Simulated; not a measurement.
Theory: DFT PBE, scalar-relativistic, plane waves, PAW. All cells share a 420 eV cutoff and Γ-centred k meshes spaced about 0.3 Å⁻¹ or finer (0.25 for metals, 2π included). No spin polarisation.

These are static total energies at zero pressure.

Compare these two cells of Zr₂BeMo₃, each relaxed at this level.

A.

```
Zr Be Mo
1.0
     3.70197    0.00000    0.00000
     0.00000    3.70197    0.00000
     0.00000    0.00000    7.65076
Zr Be Mo
2 1 3
Direct
  0.50000 0.50000 0.36291
  0.00000 0.00000 0.66227
  0.50000 0.50000 0.75281
  0.50000 0.00000 0.98211
  0.00000 0.50000 0.98211
  0.00000 0.00000 0.25778
```

B.

```
Zr Be Mo
1.0
     3.20524    0.00000    0.00000
    -1.60262    2.77582    0.00000
     0.00000    0.00000   11.38423
Zr Be Mo
2 1 3
Direct
  0.33333 0.66667 0.68652
  0.66667 0.33333 0.31348
  0.00000 0.00000 0.00000
  0.33333 0.66667 0.11839
  0.66667 0.33333 0.88161
  0.00000 0.00000 0.50000
```

Question: Which form is favoured at zero pressure, and by what margin per atom?

Answer: A is lower, by 204 meV/atom. A has space group P4mm (No. 99), 17.5 Å³/atom and no gap on its mesh; B has space group P-3m1 (No. 164), 16.9 Å³/atom and no gap. Counting all near atoms (those within 1.25 times the shortest distance at each site; a plus sign parts nearer from farther groups; a slash parts the counts of unlike sites), A has Zr 5/4+5, Be 8+1, Mo 8+1/10 and B has Zr 6+6, Be 6, Mo 3/6+6. The lower one is the more open, so pressure narrows the difference. Even the lower one lies +0.13 eV/atom against the reference forms of the elements (uncorrected), so neither is stable at this level. Both come from trial cells of a structure search, whose lowest cell (Amm2, 16.9 Å³/atom) lies 93 meV/atom below the lower of the two.

Trial moments fell under 0.15 μB along the way in P4mm and P-3m1; another start might hold them. With atoms moved at random, A (by 93 meV/atom) fell into a lower structure. B had no clear such test and can be a saddle point. Some structure types and database cells were kept out of the candidates from the start, so a known form may be missing.

Wall-clock times, where recorded: PBE single point (2 runs, 6 atoms), 15 to 36 s each on one thread; PBE cell relaxation (3 runs, 6 atoms), 81 s to 6.7 min each on one thread; PBE phonon run, 9.7 min on 3 threads. They ran on Arm Neoverse V1. Launch command of the longest: `dft run input.yaml --threads 3 --pin off --max-ram 7680MiB --backend cpu --events-out ev --progress --plain --runs-dir out`. This isn't a like-for-like benchmark. The hosts were shared, and the program was a development build.
